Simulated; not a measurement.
**Single run: PtAu**

input.yaml:

```yaml
crystal:
  lattice:
    - [0.0, 2.471121, 2.471121]
    - [2.471121, 0.0, 2.471121]
    - [2.471121, 2.471121, 0.0]
  atoms:
    - { symbol: Au, position: [0.0, 0.0, 0.0] }
    - { symbol: Pt, position: [0.5, 0.5, 0.5] }
  symmetry: { tolerance: 0.0003 }
kpoints:
  mp_grid: { grid: [6, 6, 6], shift: [0, 0, 0] }
magnetization:
  spin_polarized: false
scf:
  occupations: { method: fermi_dirac }
  max_iter: 80
hamiltonian:
  pseudopotentials: { kind: paw }
  xc: pbe
  hubbard: { sites: [{ species: Au, l: f, u_eff: 30.0 }] }
basis:
  ecutwfc: 420
output:
  forces: true
  stress: true
  eigenvalues: true
```

Run with:

```bash
dft run input.yaml --threads 1 --pin off --max-ram 2560MiB --backend cpu --events-out ev --progress --plain --runs-dir out
```

Origin of the cell: a known structure type with other elements, at an estimated volume, so it need not be a known compound.

Output:

```
Error: inconsistent input (hamiltonian.hubbard.sites[].l, hamiltonian.hubbard.sites[].shell): hamiltonian.hubbard: the Au pseudopotential carries no l=3 pseudo-atomic shell — pick an l its table provides
```

What went wrong?

It holds a U on a shell that isn't there: `hamiltonian.hubbard` typed as { sites: [{ species: Au, l: f, u_eff: 30.0 }] }. The program refused the input.

Timing: the run behind this (2 atoms in its input) lasted 0.13 s of wall time on one thread of Arm Neoverse V2, with a peak memory of 0.081 GiB. The host was shared with other jobs. The program was a development build.
